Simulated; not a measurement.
TlBr, CsCl type, relaxed with r2SCAN in a plane-wave code. The symmetry is Pm-3m (No. 221, cubic); conventional cell a = 3.995 Å, 31.88 Å³ an atom. Tl has 8 Br at 3.46 Å; Br has 8 Tl at 3.46 Å.

The axes x, y and z are those of this cell:
```
Tl Br
1.0
     3.99491    0.00000    0.00000
     0.00000    3.99491    0.00000
     0.00000    0.00000    3.99491
Tl Br
1 1
Direct
  0.00000 0.00000 0.00000
  0.50000 0.50000 0.50000
```

Unstrained: The PBE gap is direct at X: 1.885 eV. With r2SCAN the gap is 2.325 eV and direct, at X. With HSE06 the gap is 2.581 eV and direct, at X. Meshes: PBE 6×6×6, r2SCAN 6×6×6, HSE06 4×4×4. Strains are changes of length per length, and xy shears are angles. After each strain the atoms were relaxed again with r2SCAN within the symmetry that the strain leaves, so tilts or polar shifts that break it weren't tested; points keep the names that they have in the unstrained zone. Spin-unpolarised throughout; all numbers are computed.

(1) One strain changed the r2SCAN stress by xx -0.71, yy -0.71, zz -0.71, xy +0.34, xz +0.34, yz +0.34 GPa (compression positive) and the gap by +0.056 eV (PBE), +0.050 eV (r2SCAN), +0.073 eV (HSE06). Which kind of strain was it, and roughly how large?

(2) Apply uniaxial -3.48 % along x, other directions held. How far does the gap move, against the unstrained cell?

(3) Estimate what xy shear, engineering strain (angle) +0.34 % does to the gap.

Results:

(1) Epitaxial +3.22 % in the plane normal to [111], free normal strain -2.58 %. The pattern of the stress gives the kind; the size needs the stiffness, so it is an estimate.

(2) PBE: the gap goes from 1.885 to 1.619 eV (-0.266 eV); it turns from direct (X) to indirect (X → X [(-1/2, 0, 0)]). r2SCAN: the gap goes from 2.325 to 2.055 eV (-0.270 eV); it turns from direct (X) to indirect (X → X [(-1/2, 0, 0)]). HSE06: the gap goes from 2.581 to 2.284 eV (-0.297 eV); it turns from direct (X) to indirect (X → X [(-1/2, 0, 0)]). The r2SCAN energy rises by 5.7 meV an atom.

(3) PBE: the gap goes from 1.885 to 1.885 eV (0.000 eV). r2SCAN: the gap goes from 2.325 to 2.325 eV (0.000 eV). HSE06: the gap goes from 2.581 to 2.581 eV (0.000 eV). The r2SCAN energy rises by 0.0 meV an atom.

Spin-orbit coupling is left out; in compounds of Pb, Bi, Tl or Hg it can lower a gap by up to about 1 eV, split its edges or invert the bands.

The meshes of the hybrids are coarse, so their gaps aren't converged to the digits shown.

Wall-clock times with 2 atoms in the input: PBE single point (3 runs), 0.87 to 1.2 s each on 4 threads; PBE band structure, 1.5 s on 2 threads; r2SCAN single point (4 runs), 1.7 to 2.4 s each on 2 to 4 threads; r2SCAN relaxation, 6.1 s on 2 threads; PBE relaxation, 8.4 s on 2 threads; HSE06 single point (4 runs), 14 to 22 s each on 2 to 4 threads. The processor wasn't recorded. The times give a sense of scale, and aren't a controlled comparison. The program was a development build.
